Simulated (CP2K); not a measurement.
# CsBr at PBE/DZVP: moving one setting at a time

Which settings matter? One reference run, then one change at a time; some changes are unwise on purpose.

Method: PBE/DZVP, atoms fixed, no spin polarisation, in CP2K 2026.2.

3 further runs of the same task are left out: 2 that didn't finish, 1 set aside as unsound or not needed.

**1. Starting point**

Symmetry: P6_3/mmc, No. 194, hexagonal system. The conventional cell has a = 5.036 Å, b = 5.036 Å, c = 8.879 Å, α = 90.00°, β = 90.00°, γ = 120.00°. Cs (site symmetry -3m) has 6 Br at 3.66 Å as nearest neighbours. Br (site symmetry -6m2) is surrounded by 6 Cs at 3.66 Å.

Structure file:

```cif
data_structure
_symmetry_space_group_name_H-M 'P6_3/mmc'
_symmetry_Int_Tables_number 194
_cell_length_a 5.0357
_cell_length_b 5.0357
_cell_length_c 8.8786
_cell_angle_alpha 90.000
_cell_angle_beta 90.000
_cell_angle_gamma 120.000
_cell_volume 194.99
loop_
_atom_site_label
_atom_site_type_symbol
_atom_site_symmetry_multiplicity
_atom_site_Wyckoff_symbol
_atom_site_fract_x
_atom_site_fract_y
_atom_site_fract_z
_atom_site_occupancy
Cs1 Cs 2 a 0.00000 0.00000 0.00000 1
Br1 Br 2 c 0.33333 0.66667 0.25000 1
```

The structure type (NiAs) is imposed and need not be the compound's stable one.

**2. The reference run**

A small atomic basis brings errors of its own in gap and pressure, and the grid adds noise to the pressure.

Contents of run.inp:

```
&GLOBAL
 PROJECT run
 RUN_TYPE ENERGY_FORCE
 PRINT_LEVEL LOW
&END GLOBAL
&FORCE_EVAL
 METHOD QS
 STRESS_TENSOR ANALYTICAL
 &DFT
  BASIS_SET_FILE_NAME BASIS_MOLOPT
  POTENTIAL_FILE_NAME GTH_POTENTIALS
  &QS
   EXTRAPOLATION USE_GUESS
  &END QS
  &MGRID
   CUTOFF 350
   REL_CUTOFF 50
  &END MGRID
  &XC
   &XC_FUNCTIONAL PBE
   &END XC_FUNCTIONAL
  &END XC
  &KPOINTS
   SCHEME MONKHORST-PACK 5 5 3
   SYMMETRY F
   FULL_GRID F
  &END KPOINTS
  &SCF
   ADDED_MOS 10
   EPS_SCF 1e-6
   MAX_SCF 80
   &DIAGONALIZATION
   &END DIAGONALIZATION
   &MIXING
    METHOD BROYDEN_MIXING
    ALPHA 0.3
   &END MIXING
   &SMEAR
    METHOD FERMI_DIRAC
    ELECTRONIC_TEMPERATURE [K] 232
   &END SMEAR
   &PRINT
    &ITERATION_INFO
    &END ITERATION_INFO
   &END PRINT
  &END SCF
  &PRINT
   &BAND_STRUCTURE
    FILE_NAME bands.bs
    ADDED_MOS 6
    &KPOINT_SET
     UNITS B_VECTOR
     SPECIAL_POINT 0.00000000 0.00000000 0.00000000
     NPOINTS 0
    &END KPOINT_SET
    &KPOINT_SET
     UNITS B_VECTOR
     SPECIAL_POINT 0.50000000 0.00000000 0.00000000
     NPOINTS 0
    &END KPOINT_SET
    &KPOINT_SET
     UNITS B_VECTOR
     SPECIAL_POINT 0.33333333 0.33333333 0.00000000
     NPOINTS 0
    &END KPOINT_SET
    &KPOINT_SET
     UNITS B_VECTOR
     SPECIAL_POINT 0.00000000 0.00000000 0.50000000
     NPOINTS 0
    &END KPOINT_SET
    &KPOINT_SET
     UNITS B_VECTOR
     SPECIAL_POINT 0.50000000 0.00000000 0.50000000
     NPOINTS 0
    &END KPOINT_SET
    &KPOINT_SET
     UNITS B_VECTOR
     SPECIAL_POINT 0.33333333 0.33333333 0.50000000
     NPOINTS 0
    &END KPOINT_SET
   &END BAND_STRUCTURE
  &END PRINT
 &END DFT
 &SUBSYS
  &CELL
   A 5.03573306 0.00000000 0.00000000
   B -2.51786653 4.36107275 0.00000000
   C 0.00000000 0.00000000 8.87862231
  &END CELL
  &COORD
   SCALED
   Cs -0.00000000 0.00000000 0.00000000
   Cs -0.00000000 0.00000000 0.50000000
   Br 0.33333333 0.66666667 0.25000000
   Br 0.66666667 0.33333333 0.75000000
  &END COORD
  &KIND Cs
   BASIS_SET DZVP-MOLOPT-SR-GTH
   POTENTIAL GTH-PBE
  &END KIND
  &KIND Br
   BASIS_SET DZVP-MOLOPT-SR-GTH
   POTENTIAL GTH-PBE
  &END KIND
 &END SUBSYS
 &PRINT
  &STRESS_TENSOR
  &END STRESS_TENSOR
  &FORCES
  &END FORCES
 &END PRINT
&END FORCE_EVAL
```

Launch:

```console
> cp2k.psmp -i run.inp
```

The log of the run (excerpt; [...] marks lines left out):

```text
[...]
 CP2K| version string:                                       CP2K version 2026.2
[...]
                             - Atoms:                                          4
[...]
                             - Spherical basis functions:                     54
[...]
 Number of electrons:                                                         32
[...]
     1 NoMix/Diag. 0.30E+00    0.5     0.71095151       -67.3741320893 -6.74E+01
[...]
    13 Broy./Diag. 0.30E+00    0.8     0.00000037       -67.3701802840 -2.59E-06
  *** SCF run converged in    13 steps ***
[...]
  Overlap energy of the core charge distribution:               0.00000000000000
  Self energy of the core charge distribution:               -139.91901671984357
  Core Hamiltonian energy:                                     28.95572549791400
  Hartree energy:                                              55.32485105347238
  Exchange-correlation energy:                                -11.73174011549573
  Electronic entropic energy:                                  -0.00000000000000
  Fermi energy:                                                 0.09404113648264
  Total energy:                                               -67.37018028395293
  Total energy (extrapolated to T->0):                        -67.37018028395293
[...]
 ENERGY| Total FORCE_EVAL ( QS ) energy [hartree]            -67.370186052328847
 FORCES| Atomic forces [hartree/bohr]
 FORCES|   Atom     x               y               z               |f|
 FORCES|      1 -5.03827149E-16  2.51163501E-08 -1.13216254E-08   2.75501405E-08
 FORCES|      2 -5.27796240E-15  2.51124396E-08  1.17258994E-08   2.77151825E-08
 FORCES|      3  3.23013728E-09 -1.85089694E-08 -1.54921102E-08   2.43520269E-08
 FORCES|      4 -3.23013653E-09 -3.17911334E-08  1.50932853E-08   3.53400227E-08
 FORCES| Sum    -5.03780712E-15 -7.13131034E-11  5.44922441E-12
 FORCES| Total atomic force                                       7.15209955E-11
 STRESS| Analytical stress tensor [bar]
 STRESS|                        x                   y                   z
 STRESS|      x        4.70995795240E+03  -3.45832297288E-02   8.38855852774E-10
 STRESS|      y       -3.45832297288E-02   4.70990416738E+03   9.89235825097E-02
 STRESS|      z        8.38855852774E-10   9.89235825097E-02   5.53280945955E+03
 STRESS| 1/3 Trace                                             4.98422385978E+03
 STRESS| Determinant                                           1.22736805207E+11
[...]
```

It took 12 s on 2 threads of Arm Neoverse V2, shared host; peak memory 0.38 GiB.

Gap 4.42 eV; pressure 0.5 GPa.

**3. Change: XC_FUNCTIONAL = PADE**

run.inp: that of step 2 with these lines changed.

```diff
@@ -19,3 +19,3 @@
   &XC
-   &XC_FUNCTIONAL PBE
+   &XC_FUNCTIONAL PADE
    &END XC_FUNCTIONAL
```

Launch:

```console
> cp2k.psmp -i run.inp
```

The log of the run (excerpt; [...] marks lines left out):

```text
[...]
 CP2K| version string:                                       CP2K version 2026.2
[...]
                             - Atoms:                                          4
[...]
                             - Spherical basis functions:                     54
[...]
 Number of electrons:                                                         32
[...]
     1 NoMix/Diag. 0.30E+00    0.4     0.68175689       -67.1618123120 -6.72E+01
[...]
    11 Broy./Diag. 0.30E+00    0.7     0.00000079       -67.1435119774 -8.23E-06
  *** SCF run converged in    11 steps ***
[...]
  Overlap energy of the core charge distribution:               0.00000000000000
  Self energy of the core charge distribution:               -139.91901671984357
  Core Hamiltonian energy:                                     28.65411054516442
  Hartree energy:                                              55.55638783758071
  Exchange-correlation energy:                                -11.43499364028078
  Electronic entropic energy:                                  -0.00000000000000
  Fermi energy:                                                 0.09097665905152
  Total energy:                                               -67.14351197737921
  Total energy (extrapolated to T->0):                        -67.14351197737921
[...]
 ENERGY| Total FORCE_EVAL ( QS ) energy [hartree]            -67.143517737678977
 FORCES| Atomic forces [hartree/bohr]
 FORCES|   Atom     x               y               z               |f|
 FORCES|      1 -6.49724735E-16  2.73888500E-08 -1.21288032E-08   2.99542480E-08
 FORCES|      2 -3.65731057E-15  2.73843671E-08  1.35360779E-08   3.05471597E-08
 FORCES|      3  3.88341709E-10 -1.58176160E-08 -1.62365384E-08   2.26709718E-08
 FORCES|      4 -3.88337014E-10 -3.89569147E-08  1.48295668E-08   4.16858257E-08
 FORCES| Sum     3.87188407E-16 -1.31364936E-12  3.03095450E-13
 FORCES| Total atomic force                                       1.34816232E-12
[...]
```

Wall time 9.4 s (2 threads of Arm Neoverse V2, shared host); peak memory 0.36 GiB.

Totals of another method or basis aren't compared here.

**4. Change: KPOINTS = 7x7x7**

run.inp: that of step 3 with these lines changed.

```diff
@@ -19,3 +19,3 @@
   &XC
-   &XC_FUNCTIONAL PADE
+   &XC_FUNCTIONAL PBE
    &END XC_FUNCTIONAL
@@ -23,3 +23,3 @@
   &KPOINTS
-   SCHEME MONKHORST-PACK 5 5 3
+   SCHEME MONKHORST-PACK 7 7 7
    SYMMETRY F
```

Launch:

```console
> cp2k.psmp -i run.inp
```

The log of the run (excerpt; [...] marks lines left out):

```text
[...]
 CP2K| version string:                                       CP2K version 2026.2
[...]
                             - Atoms:                                          4
[...]
                             - Spherical basis functions:                     54
[...]
 Number of electrons:                                                         32
[...]
     1 NoMix/Diag. 0.30E+00    1.1     0.70718899       -67.3741320893 -6.74E+01
[...]
    13 Broy./Diag. 0.30E+00    1.3     0.00000037       -67.3702292510 -2.58E-06
  *** SCF run converged in    13 steps ***
[...]
  Overlap energy of the core charge distribution:               0.00000000000000
  Self energy of the core charge distribution:               -139.91901671984357
  Core Hamiltonian energy:                                     28.95587231614333
  Hartree energy:                                              55.32456754282964
  Exchange-correlation energy:                                -11.73165239017092
  Electronic entropic energy:                                  -0.00000000000000
  Fermi energy:                                                 0.09543429537896
  Total energy:                                               -67.37022925104152
  Total energy (extrapolated to T->0):                        -67.37022925104152
[...]
 ENERGY| Total FORCE_EVAL ( QS ) energy [hartree]            -67.370234948759247
 FORCES| Atomic forces [hartree/bohr]
 FORCES|   Atom     x               y               z               |f|
 FORCES|      1 -4.24955520E-15  2.66376957E-08 -1.67257994E-08   3.14534449E-08
 FORCES|      2 -1.26020052E-15  2.66321087E-08  1.69899474E-08   3.15899909E-08
 FORCES|      3  3.23401941E-09 -3.72577387E-08 -2.01113483E-09   3.74518709E-08
 FORCES|      4 -3.23401875E-09 -1.61052417E-08  1.75200793E-09   1.65199037E-08
 FORCES| Sum    -4.85530865E-15 -9.31759616E-11  5.02114802E-12
 FORCES| Total atomic force                                       9.33111557E-11
[...]
```

Wall time 19 s (2 threads of Arm Neoverse V2, shared host); peak memory 0.39 GiB.

Against the reference run the gap moves by 0.00 eV and the energy by -0.3 meV/atom.

**5. Change: XC_FUNCTIONAL = BP**

run.inp: that of step 4 with these lines changed.

```diff
@@ -19,3 +19,3 @@
   &XC
-   &XC_FUNCTIONAL PBE
+   &XC_FUNCTIONAL BP
    &END XC_FUNCTIONAL
@@ -23,3 +23,3 @@
   &KPOINTS
-   SCHEME MONKHORST-PACK 7 7 7
+   SCHEME MONKHORST-PACK 5 5 3
    SYMMETRY F
```

Launch:

```console
> cp2k.psmp -i run.inp
```

The log of the run (excerpt; [...] marks lines left out):

```text
[...]
 CP2K| version string:                                       CP2K version 2026.2
[...]
                             - Atoms:                                          4
[...]
                             - Spherical basis functions:                     54
[...]
 Number of electrons:                                                         32
[...]
     1 NoMix/Diag. 0.30E+00    0.5     0.69956811       -67.4986798161 -6.75E+01
[...]
    12 Broy./Diag. 0.30E+00    0.7     0.00000042       -67.4956652133 -5.67E-06
  *** SCF run converged in    12 steps ***
[...]
  Overlap energy of the core charge distribution:               0.00000000000000
  Self energy of the core charge distribution:               -139.91901671984357
  Core Hamiltonian energy:                                     28.92910386554032
  Hartree energy:                                              55.34674701229266
  Exchange-correlation energy:                                -11.85249937128041
  Electronic entropic energy:                                  -0.00000000000000
  Fermi energy:                                                 0.08981589484191
  Total energy:                                               -67.49566521329099
  Total energy (extrapolated to T->0):                        -67.49566521329099
[...]
 ENERGY| Total FORCE_EVAL ( QS ) energy [hartree]            -67.495664488735429
 FORCES| Atomic forces [hartree/bohr]
 FORCES|   Atom     x               y               z               |f|
 FORCES|      1 -3.74519119E-15  2.54526647E-08 -1.13890684E-08   2.78845659E-08
 FORCES|      2 -1.75994101E-15  2.54487259E-08  1.17108562E-08   2.80139573E-08
 FORCES|      3 -7.72091919E-09 -9.89340675E-09 -1.57739824E-08   2.01571479E-08
 FORCES|      4  7.72092524E-09 -4.16914984E-08  1.54794674E-08   4.51376521E-08
 FORCES| Sum     5.41881293E-16 -6.83514604E-10  2.72727840E-11
 FORCES| Total atomic force                                       6.84058491E-10
[...]
```

It took 11 s on 2 threads of Arm Neoverse V2, shared host; peak memory 0.38 GiB.

Totals of another method or basis aren't compared here.

**6. Change: CUTOFF = 200**

run.inp: that of step 5 with these lines changed.

```diff
@@ -15,3 +15,3 @@
   &MGRID
-   CUTOFF 350
+   CUTOFF 200
    REL_CUTOFF 50
@@ -19,3 +19,3 @@
   &XC
-   &XC_FUNCTIONAL BP
+   &XC_FUNCTIONAL PBE
    &END XC_FUNCTIONAL
```

Launch:

```console
> cp2k.psmp -i run.inp
```

The log of the run (excerpt; [...] marks lines left out):

```text
[...]
 CP2K| version string:                                       CP2K version 2026.2
[...]
                             - Atoms:                                          4
[...]
                             - Spherical basis functions:                     54
[...]
 Number of electrons:                                                         32
[...]
     1 NoMix/Diag. 0.30E+00    0.4     0.71112572       -67.3741334405 -6.74E+01
[...]
    13 Broy./Diag. 0.30E+00    0.6     0.00000038       -67.3701806782 -2.66E-06
  *** SCF run converged in    13 steps ***
[...]
  Overlap energy of the core charge distribution:               0.00000000000000
  Self energy of the core charge distribution:               -139.91901671984357
  Core Hamiltonian energy:                                     28.95577107228658
  Hartree energy:                                              55.32480767723056
  Exchange-correlation energy:                                -11.73174270783437
  Electronic entropic energy:                                  -0.00000000000000
  Fermi energy:                                                 0.09404250101203
  Total energy:                                               -67.37018067816081
  Total energy (extrapolated to T->0):                        -67.37018067816081
[...]
 ENERGY| Total FORCE_EVAL ( QS ) energy [hartree]            -67.370186459301451
 FORCES| Atomic forces [hartree/bohr]
 FORCES|   Atom     x               y               z               |f|
 FORCES|      1 -4.07853708E-13  2.50841420E-08 -1.13183688E-08   2.75194413E-08
 FORCES|      2 -1.08983716E-13  2.51166862E-08  1.17235881E-08   2.77180527E-08
 FORCES|      3 -2.76345884E-07  1.42876304E-07 -2.62707634E-05   2.62726053E-05
 FORCES|      4  2.76346116E-07 -1.93157618E-07  2.62703719E-05   2.62725354E-05
 FORCES| Sum    -2.84341574E-13 -8.04856496E-11  1.37177247E-11
 FORCES| Total atomic force                                       8.16467796E-11
[...]
```

Run time: 8.8 s. Hardware: 2 threads of Arm Neoverse V2, shared host; peak memory 0.27 GiB.

Against the reference run the gap moves by 0.00 eV and the energy by 0.0 meV/atom.

**7. Change: ELECTRONIC_TEMPERATURE = 50**

run.inp: that of step 6 with these lines changed.

```diff
@@ -15,3 +15,3 @@
   &MGRID
-   CUTOFF 200
+   CUTOFF 350
    REL_CUTOFF 50
@@ -39,3 +39,3 @@
     METHOD FERMI_DIRAC
-    ELECTRONIC_TEMPERATURE [K] 232
+    ELECTRONIC_TEMPERATURE [K] 50
    &END SMEAR
```

Launch:

```console
> cp2k.psmp -i run.inp
```

The log of the run (excerpt; [...] marks lines left out):

```text
[...]
 CP2K| version string:                                       CP2K version 2026.2
[...]
                             - Atoms:                                          4
[...]
                             - Spherical basis functions:                     54
[...]
 Number of electrons:                                                         32
[...]
     1 NoMix/Diag. 0.30E+00    0.6     0.71095151       -67.3741320893 -6.74E+01
[...]
    13 Broy./Diag. 0.30E+00    0.8     0.00000037       -67.3701802840 -2.59E-06
  *** SCF run converged in    13 steps ***
[...]
  Overlap energy of the core charge distribution:               0.00000000000000
  Self energy of the core charge distribution:               -139.91901671984357
  Core Hamiltonian energy:                                     28.95572549791398
  Hartree energy:                                              55.32485105347236
  Exchange-correlation energy:                                -11.73174011549573
  Electronic entropic energy:                                  -0.00000000000000
  Fermi energy:                                                 0.09404113648264
  Total energy:                                               -67.37018028395296
  Total energy (extrapolated to T->0):                        -67.37018028395296
[...]
 ENERGY| Total FORCE_EVAL ( QS ) energy [hartree]            -67.370186052328847
 FORCES| Atomic forces [hartree/bohr]
 FORCES|   Atom     x               y               z               |f|
 FORCES|      1  8.73405231E-16  2.51163490E-08 -1.13216240E-08   2.75501390E-08
 FORCES|      2 -2.46060029E-15  2.51124368E-08  1.17259030E-08   2.77151815E-08
 FORCES|      3  3.23013929E-09 -1.85089698E-08 -1.54921088E-08   2.43520266E-08
 FORCES|      4 -3.23013736E-09 -3.17911328E-08  1.50932860E-08   3.53400226E-08
 FORCES| Sum     3.46527658E-16 -7.13168273E-11  5.45617005E-12
 FORCES| Total atomic force                                       7.15252378E-11
[...]
```

Wall time 12 s (2 threads of Arm Neoverse V2, shared host); peak memory 0.38 GiB.

Against the reference run the gap moves by 0.00 eV and the energy by 0.0 meV/atom.

**8. Change: MAX_SCF = 4**

run.inp: that of step 7 with these lines changed.

```diff
@@ -30,3 +30,3 @@
    EPS_SCF 1e-6
-   MAX_SCF 80
+   MAX_SCF 4
    &DIAGONALIZATION
@@ -39,3 +39,3 @@
     METHOD FERMI_DIRAC
-    ELECTRONIC_TEMPERATURE [K] 50
+    ELECTRONIC_TEMPERATURE [K] 232
    &END SMEAR
```

Launch:

```console
> cp2k.psmp -i run.inp
```

The log of the run:

```text
[... start of the log left out ...]
 * /| |                                                                        *
 *******************************************************************************

 ===== Routine Calling Stack =====

            4 scf_env_do_scf
            3 qs_energies
            2 qs_forces
            1 CP2K

Program received signal SIGABRT: Process abort signal.

Backtrace for this error:
#0  0x4e7d92a2f957 in ???
#1  0x4e7db32e4cac in __pthread_kill_implementation
#2  0x4e7db328bfb7 in raise
#3  0x4e7db3275d37 in abort
#4  0x4e7d93102d83 in ???
#5  0x4e7d93104297 in ???
#6  0x4e7d93fd99ab in ???
#7  0x4e7d93fe3c7b in ???
#8  0x4e7d93e5555b in ???
#9  0x4e7d92ce4d13 in ???
#10  0x4e7d92ada0cf in ???
#11  0x4e7d933b745f in ???
#12  0x4e7d933b9d0b in ???
#13  0x4e7d92ad0db3 in ???
#14  0x4e7d92acef13 in ???
#15  0x4e7db3276573 in __libc_start_call_main
#16  0x4e7db3276657 in __libc_start_main_impl
#17  0x4e7d92acf06f in ???
#18  0xffffffffffffffff in ???
```

Wall time 3.8 s (2 threads of Arm Neoverse V2, shared host); peak memory 0.36 GiB.

The run did not converge: «SCF run NOT converged».

**9. Results**

| change | ends | gap (eV) | energy (meV/atom) | pressure (GPa) | time |
| --- | --- | --- | --- | --- | --- |
| none | converged | 4.42 | 0 | 0.5 | 12 s |
| XC_FUNCTIONAL = PADE | converged | -0.42 | – | -1.6 | 9.4 s |
| KPOINTS = 7x7x7 | converged | 0.00 | -0.3 | 0.0 | 19 s |
| XC_FUNCTIONAL = BP | converged | -0.03 | – | 0.0 | 11 s |
| CUTOFF = 200 | converged | 0.00 | 0.0 | 0.0 | 8.8 s |
| ELECTRONIC_TEMPERATURE = 50 | converged | 0.00 | 0.0 | 0.0 | 12 s |
| MAX_SCF = 4 | not converged | – | – | – | 3.8 s |

The first row holds values, the others changes from it. Keys are the program's: temperature in eV (tblite) or K (CP2K), cutoffs in Ry, CUTOFP in Å. The numerical settings tried leave the energy within 0.5 meV/atom. 1 of the 6 changes gave no result. The changed runs test settings; they are no properties of the crystal.
